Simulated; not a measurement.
input.yaml

```yaml
crystal:
  lattice:
    - [3.6980701162, 0.0, 0.0]
    - [-1.8490350581, 3.2026226656, 0.0]
    - [0.0, 0.0, 11.9890726941]
  atoms:
    - { symbol: Pr, position: [1.0, 0.0, 1.0], spin: 2.452 }
    - { symbol: Pr, position: [1.0, 0.0, 0.5], spin: 2.452 }
    - { symbol: Pr, position: [0.3333333333, 0.6666666667, 0.75], spin: 2.445 }
    - { symbol: Pr, position: [0.6666666667, 0.3333333333, 0.25], spin: 2.445 }
hamiltonian:
  xc: blyp
  pseudopotentials:
    kind: paw
    paw:
      Pr: "pseudopotentials/Pr.paw"
basis:
  ecutwfc: 420
  fft_grid_basis: typed
kpoints:
  mp_grid: { grid: [13, 13, 4], shift: [0, 0, 0] }
magnetization:
  spin_polarized: true
scf:
  occupations: { method: fermi_dirac, width: 0.05 }
output:
  stress: true
```

Terminal output

```
band count auto-derived: 59 (N_el = 52.0; filled up to band 26; 38 by the electrons, moments and atoms)
Engine: dft, x86_64-unknown-linux-gnu
Pseudopotentials: kind: paw
Pseudopotential: Pr, paw, valence charge 13, recommended cutoff 420 eV (normal) 
Functional definition: BLYP
  parameter beta = 0.0042
  parameter a = 0.04918
  parameter b = 0.132
  parameter c = 0.2533
  parameter d = 0.349
  exchange = b88_x(beta = beta)
  correlation = lyp_c(a = a, b = b, c = c, d = d)
Crystal: 4 atoms, lattice volume = 141.993 Å³
Basis set: ecut = 420 eV, 2765 PW (Γ), exchange–correlation on 50×50×162 points (8 copies of the dense FFT grid, shifted against one another)
Bands: 59, of which v1, the nominal top of the filled ones, is band 26 counted from 1 (25 counted from 0)
Symmetry: 24 space group operations
Space group: P63/mmc (ITA 194), of the structure as read, at distance tolerance 5.2e-5 Å
Magnetic group: BNS 194.263 (UNI 1493), of the structure as read, at distance tolerance 5.2e-5 Å
k-points: 63 of 676
Non-local potential: Pr, projectors of the file, l = 0: 3, l = 1: 2, l = 2: 2, l = 3: 3
PAW form: soft (Blöchl's): semilocal exchange-correlation on the pseudo side does not see the compensation charge
PAW frozen core: Pr, regenerated for the run's functional, and the local potential with it (the file was generated under x = pbe(κ = 0.804, μ = 0.2195149727645171), c = pbe(β = 0.06672455060314922))
PAW one-centre angular grid: Pr, 590 points (default); XC on 64 Gauss nodes
Initial density: superposition of atomic densities (chi_scale 0.1, normalization cell)
Starting moments: Σ|m| = 9.794 μB on 4 of 4 sites
Initial wavefunctions: pseudopotential atomic-orbital guess
Functional: x = b88, c = lyp
iter 1 solved again at ethr=3.11e-4 eV; its pass at ethr=3.10e-3 eV (dr2=1.61e-1 eV) is discarded
SCF iter   1: F=—  HF=-27813.750226 eV  |F-HF|=—  |Δ(HF+E_count)|=         —  Δρ=3.40e-2 (↑3.04e-2 ↓3.40e-2)  dr2=1.64e-1  dr2_m=1.31e0  M=9.466 μB ∫|m|=9.466 μB  β_m=0.30  ethr=3.11e-4  ⟨swp⟩=1.4  Hψ=32461  notcnv=0
...
SCF 2 converged in 10 iterations: F = -27816.347427 eV  dr2 = 5.64e-9
iter 1 solved again at ethr=1.12e-11 eV; its pass at ethr=3.10e-3 eV (dr2=5.80e-9 eV) is discarded
SCF iter   1: F=—  HF=-27816.347427 eV  |F-HF|=—  |Δ(HF+E_count)|=         —  Δρ=1.23e-6 (↑1.23e-6 ↓5.31e-7)  dr2=5.65e-9  dr2_m=4.44e-10  M=10.291 μB ∫|m|=10.291 μB  β_m=0.30  ethr=1.12e-11  ⟨swp⟩=3.2  Hψ=70072  notcnv=0
spin=Collinear: Kerker preconditioning applied to the charge; magnetization (m = ρ↑ − ρ↓) channel mixes plain (no charge-response kernel on spin).
SCF iter   2: F=—  HF=-27816.347427 eV  |F-HF|=—  |Δ(HF+E_count)|=   1.03e-9  Δρ=7.30e-6 (↑7.30e-6 ↓3.79e-7)  dr2=1.12e-7  dr2_m=1.70e-8  M=10.291 μB ∫|m|=10.291 μB  β_m=0.18  ethr=1.09e-11  ⟨swp⟩=4.8  Hψ=36449  notcnv=0  recentre
SCF iter   3: F=-27816.347427 eV  HF=-27816.347427 eV  |F-HF|=3.08e-8  |Δ(HF+E_count)|=   1.05e-9  Δρ=3.56e-6 (↑3.56e-6 ↓4.04e-7)  dr2=3.22e-8  dr2_m=4.19e-9  M=10.291 μB ∫|m|=10.291 μB  ethr=1.09e-11  ⟨swp⟩=1.2  Hψ=35999  notcnv=0
SCF 3 converged in 3 iterations: F = -27816.347427 eV  dr2 = 3.22e-8
Symmetry: 2 space group operations
k-points: 189 of 676 (time reversal used)
iter 1 solved again at ethr=6.18e-11 eV; its pass at ethr=1.92e-6 eV (dr2=3.22e-8 eV) is discarded
SCF iter   1: F=—  HF=-27816.347427 eV  |F-HF|=—  |Δ(HF+E_count)|=         —  Δρ=3.56e-6 (↑3.56e-6 ↓4.04e-7)  dr2=3.22e-8  dr2_m=4.19e-9  M=10.291 μB ∫|m|=10.291 μB  ethr=6.18e-11  ⟨swp⟩=1.0  Hψ=101665  notcnv=0
spin=Collinear: Kerker preconditioning applied to the charge; magnetization (m = ρ↑ − ρ↓) channel mixes plain (no charge-response kernel on spin).
SCF iter   2: F=—  HF=-27816.347430 eV  |F-HF|=—  |Δ(HF+E_count)|=   2.58e-6  Δρ=3.10e-4 (↑3.10e-4 ↓4.52e-6)  dr2=2.27e-4  dr2_m=3.07e-5  M=10.291 μB ∫|m|=10.291 μB  β_m=0.30  ethr=6.18e-11  ⟨swp⟩=6.3  Hψ=54652  notcnv=0
SCF iter   3: F=—  HF=-27816.347653 eV  |F-HF|=—  |Δ(HF+E_count)|=   2.23e-4  Δρ=2.96e-3 (↑2.96e-3 ↓1.60e-5)  dr2=1.95e-2  dr2_m=2.83e-3  M=10.292 μB ∫|m|=10.292 μB  β_m=0.16  ethr=6.18e-11  ⟨swp⟩=4.0  Hψ=50876  notcnv=0  recentre
SCF iter   4: F=—  HF=-27816.347427 eV  |F-HF|=—  |Δ(HF+E_count)|=   2.26e-4  Δρ=5.88e-6 (↑5.88e-6 ↓2.35e-6)  dr2=1.06e-7  dr2_m=1.45e-8  M=10.291 μB ∫|m|=10.291 μB  β_m=0.58  ethr=6.18e-11  ⟨swp⟩=4.1  Hψ=44168  notcnv=0
SCF iter   5: F=—  HF=-27816.347427 eV  |F-HF|=—  |Δ(HF+E_count)|=   1.98e-8  Δρ=1.16e-5 (↑1.16e-5 ↓9.03e-7)  dr2=1.94e-7  dr2_m=4.75e-8  M=10.291 μB ∫|m|=10.291 μB  β_m=0.79  ethr=6.18e-11  ⟨swp⟩=2.3  Hψ=25294  notcnv=0
SCF iter   6: F=—  HF=-27816.347427 eV  |F-HF|=—  |Δ(HF+E_count)|=  6.91e-11  Δρ=1.25e-5 (↑1.25e-5 ↓2.47e-7)  dr2=3.39e-7  dr2_m=5.09e-8  M=10.291 μB ∫|m|=10.291 μB  β_m=0.80  ethr=6.18e-11  ⟨swp⟩=2.0  Hψ=21797  notcnv=0
SCF iter   7: F=—  HF=-27816.347427 eV  |F-HF|=—  |Δ(HF+E_count)|=   1.06e-9  Δρ=9.64e-6 (↑9.64e-6 ↓3.97e-7)  dr2=2.04e-7  dr2_m=3.03e-8  M=10.291 μB ∫|m|=10.291 μB  β_m=0.50  ethr=6.18e-11  ⟨swp⟩=1.0  Hψ=18805  notcnv=0
SCF iter   8: F=—  HF=-27816.347427 eV  |F-HF|=—  |Δ(HF+E_count)|=  2.18e-10  Δρ=1.16e-5 (↑1.16e-5 ↓1.46e-7)  dr2=4.75e-7  dr2_m=4.37e-8  M=10.291 μB ∫|m|=10.291 μB  β_m=0.27  ethr=6.18e-11  ⟨swp⟩=1.0  Hψ=18805  notcnv=0
SCF iter   9: F=-27816.347427 eV  HF=-27816.347427 eV  |F-HF|=2.03e-9  |Δ(HF+E_count)|=   3.26e-9  Δρ=8.96e-7 (↑8.96e-7 ↓7.60e-8)  dr2=2.16e-9  dr2_m=2.52e-10  M=10.291 μB ∫|m|=10.291 μB  ethr=6.18e-11  ⟨swp⟩=1.0  Hψ=42622  notcnv=0
SCF 4 converged in 9 iterations: F = -27816.347427 eV  dr2 = 2.16e-9
iter 1 solved again at ethr=6.18e-11 eV; its pass at ethr=1.92e-6 eV (dr2=3.22e-8 eV) is discarded
SCF iter   1: F=—  HF=-27816.347427 eV  |F-HF|=—  |Δ(HF+E_count)|=         —  Δρ=3.56e-6 (↑3.56e-6 ↓4.04e-7)  dr2=3.22e-8  dr2_m=4.19e-9  M=10.291 μB ∫|m|=10.291 μB  ethr=6.18e-11  ⟨swp⟩=1.0  Hψ=101477  notcnv=0
spin=Collinear: Kerker preconditioning applied to the charge; magnetization (m = ρ↑ − ρ↓) channel mixes plain (no charge-response kernel on spin).
SCF iter   2: F=—  HF=-27816.352135 eV  |F-HF|=—  |Δ(HF+E_count)|=   4.71e-3  Δρ=1.15e-3 (↑1.15e-3 ↓2.52e-4)  dr2=4.25e-3  dr2_m=4.26e-4  M=10.264 μB ∫|m|=10.264 μB  ethr=1.92e-6  ⟨swp⟩=1.0  Hψ=85145  notcnv=0
SCF iter   3: F=—  HF=-27816.496089 eV  |F-HF|=—  |Δ(HF+E_count)|=   1.44e-1  Δρ=6.26e-2 (↑6.26e-2 ↓1.55e-3)  dr2=9.42e0  dr2_m=1.25e0  M=10.045 μB ∫|m|=10.045 μB  ethr=1.92e-6  ⟨swp⟩=1.0  Hψ=70479  notcnv=0
```

The run was cut off at its time limit.

With an open f shell the SCF can settle in more than one state.

The BLYP equation of state behind this (4 atoms in its input) was stopped at its time limit after 11 min of wall time on 4 threads (processor not recorded). The program was a development build.
